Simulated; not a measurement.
## PdRhF3: which spin order is lowest?

These are results of an electronic-structure code, DFT PBE, scalar-relativistic, plane waves, PAW, not measurements. All cells share a 420 eV cutoff and Γ-centred k meshes spaced about 0.3 Å⁻¹ or finer (0.25 for metals, 2π included). Collinear spin where magnetic atoms keep a moment.

The cell below was relaxed from parallel moments. Cell and atoms were then relaxed again from each of the other starts listed; signs follow the order of the atoms, and wave vectors are in units of this cell's reciprocal vectors.

```yaml
crystal:
  lattice:
    - [4.49474, 0.00000, 0.00000]
    - [-2.24737, 3.89256, 0.00000]
    - [0.00000, 0.00000, 8.04886]
  atoms:
    - { symbol: Pd, position: [0.33333, 0.66667, 0.50000] }
    - { symbol: Pd, position: [0.66667, 0.33333, 0.50000] }
    - { symbol: Rh, position: [0.33333, 0.66667, 0.00000] }
    - { symbol: Rh, position: [0.66667, 0.33333, 0.00000] }
    - { symbol: F, position: [0.33333, 0.66667, 0.24487] }
    - { symbol: F, position: [0.33333, 0.66667, 0.75513] }
    - { symbol: F, position: [0.66667, 0.33333, 0.75513] }
    - { symbol: F, position: [0.66667, 0.33333, 0.24487] }
    - { symbol: F, position: [0.00000, 0.00000, 0.50000] }
    - { symbol: F, position: [0.00000, 0.00000, 0.00000] }
```

A. no spin polarisation
B. opposed moments in the cell: · · ↑ ↓ · · · · · ·
C. parallel moments

Question: Rank the orders by energy.

Answer: B and C end in one state (ferromagnetic moments up to 1.1 μB), which is lowest, 22 meV/atom under the next.

```csv
start,ends with,ΔE (meV/atom),largest site moment (μB),net moment (μB/atom),V (Å³/atom),gap on mesh (eV),group
C,ferromagnetic,0,1.09,0.46,14.08,0.00,P6/mmm
B,ferromagnetic,0,1.09,0.46,14.08,0.00,P6/mmm
A,no moments,22,0.00,0.00,13.85,0.00,P6/mmm
```

Only these collinear orders were computed.

Cost: 3 of the runs behind this (PBE cell relaxation; inputs of 10 atoms) took 4.8 to 14 min of wall time each, on one thread of Arm Neoverse V1. Launch command: `dft run input.yaml --threads 1 --pin off --max-ram 2560MiB --backend cpu --events-out ev --progress --plain --runs-dir out`. The hosts were shared, so the times are rough. The program was a development build.
